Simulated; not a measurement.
CaC2-type PaC₂

Level of theory: DFT, PBEsol, scalar-relativistic, collinear spin; plane waves to 420 eV with PAW datasets, Γ-centred 12×12×12 mesh, 0.05 eV Gaussian smearing; PAW files: the program's generated set soft_2.

```
Pa C
1.0
    -1.78612    1.78612    3.03968
     1.78612   -1.78612    3.03968
     1.78612    1.78612   -3.03968
Pa C
1 2
Direct
  0.00000 0.00000 0.00000
  0.38786 0.38786 0.00000
  0.61214 0.61214 0.00000
```

The start was a prototype's sites filled with these elements, not a measured cell.

The cell is relaxed to zero pressure at this level.

| Quantity | Value |
| --- | --- |
| Space group | I4/mmm (No. 139) |
| Volume | 12.93 Å³/atom |
| Band gap | zero (metallic) |
| Density of states at the Fermi level | 0.90 states/(eV·atom) |
| Magnetic state | non-magnetic (the starting moments died out) |
| Site spin moments | none |
| f electrons (orthogonalised atomic orbitals) | Pa 1.68 |
| Formation energy from the elements (0 K, uncorrected) | -0.29 eV/atom |

With 21 valence electrons in the calculation's cell and no magnetic order, the bands, two electrons each, can't all be full or empty: band theory demands a metal. (Only strong correlation, outside this picture, could make a Mott insulator of it.)

No spin–orbit coupling, a notable omission for heavy elements. The run wasn't fully tested for a lower electronic state. The starting moments died out; a magnetic state reached from other starts isn't excluded.

Timing: a run of the calculation behind this (3 atoms in its input, 2 SCF iterations) needed 17 s of wall time on 4 threads (processor not recorded). Launch command: `dft run input.yaml --threads 4 --pin off --max-ram 4096MiB --backend cpu --events-out ev --progress --plain --runs-dir out`. The program was a development build.
